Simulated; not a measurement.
A crystal relaxed with r2SCAN+rVV10 has space group R3m:H (No. 160) and a = 4.633 Å, c = 19.542 Å.

```tsv
atom	site	x	y	z
Xx	3a	0.6667	0.3333	0.3329
Br	3a	0.3333	0.6667	0.2402
Br	3a	0.6667	0.3333	0.0935
```

r2SCAN gives an indirect gap of 4.05 eV, from Γ to F; the least direct gap is 4.08 eV at Γ. A second conduction valley, at Γ, lies only 25 meV higher, so their order isn't settled. The HSE06 gap is direct at Γ: 4.66 eV. Meshes: r2SCAN 6×6×6, HSE06 4×4×4.

Question: Which element is Xx?
A. Mg
B. Ba
C. Sr
D. Ca

Answer: B. Xx is Ba: BaBr2 in the 3R-MoS2-type structure. Ba is surrounded by 6 Br at 3.23–3.24 Å; Br is surrounded by 3 Ba at 3.23 Å; Br is surrounded by 3 Ba at 3.24 Å.

No spin polarisation and no zero-point or thermal motion; the cell was built from a prototype and may be hypothetical.

The runs are scalar-relativistic, without spin-orbit coupling.

Run times: 7 timed runs behind this (inputs of 3 atoms) took 8.7 s to 6.9 min of wall time each (median 64 s), on 2 threads of Intel Xeon at 2.5 GHz (Skylake/Cascade Lake). The hosts were shared with other jobs. The program was a development build.
